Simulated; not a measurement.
A run of the program is set up as follows.

input.yaml

```yaml
crystal:
  lattice:
    - [3.38139041, 0.0, 0.0]
    - [0.0, 3.38139041, 0.0]
    - [0.0, 0.0, 3.38139041]
  atoms:
    - { symbol: Hg, position: [0.5, 0.5, 0.5] }
    - { symbol: O, position: [0.0, 0.0, 0.0] }
hamiltonian:
  xc: pbesol
  pseudopotentials: { kind: paw }
  dispersion: d4
kpoints:
  mp_grid: { grid: [8, 8, 8] }
scf:
  occupations: { method: fermi_dirac, width: 0.05 }
output:
  forces: true
  stress: true
  eigenvalues: true
relax:
  f_tol: 0.01
  max_steps: 40
  cell: { stress_tol: 0.05 }
```

Potentials or basis: built-in PAW.

Run with:

```sh
$ dft run input.yaml --threads 2 --pin off --max-ram 5632MiB --backend cpu --events-out ev --progress --plain --runs-dir out
```

Question: Estimate the space group after relaxing (to 0.05 Å).

Answer: Pm-3m (No. 221).

Question: What does it give for the band gap on the k mesh?

Answer: None (metal or under the smearing width).

Question: Estimate the relaxed volume.

Answer: 12.81 Å³/atom.

Final structure:
```
Hg O
1.0
     2.94798    0.00000    0.00000
     0.00000    2.94798    0.00000
     0.00000    0.00000    2.94798
Hg O
1 1
Cartesian
  1.4740 1.4740 1.4740
  0.0000 0.0000 0.0000
```

Caveat: the volume moved by over 15 %; the pressure holds a Pulay correction of +0.5 GPa for the finite cutoff; pairwise dispersion overbinds metals, which lowers pressure and volume; the PAW data sets come from PBE, with cores solved anew for the run's functional, which leaves a small shift of forces and pressure. The run has no spin-orbit coupling, so splittings on Hg are missing.

Time and hardware: the PBEsol+D4 cell relaxation behind this (2 atoms in its input) needed 6.3 s on 2 threads of Arm Neoverse V2, with a peak memory of 0.3 GiB. The host was shared with other jobs. The program was a development build.
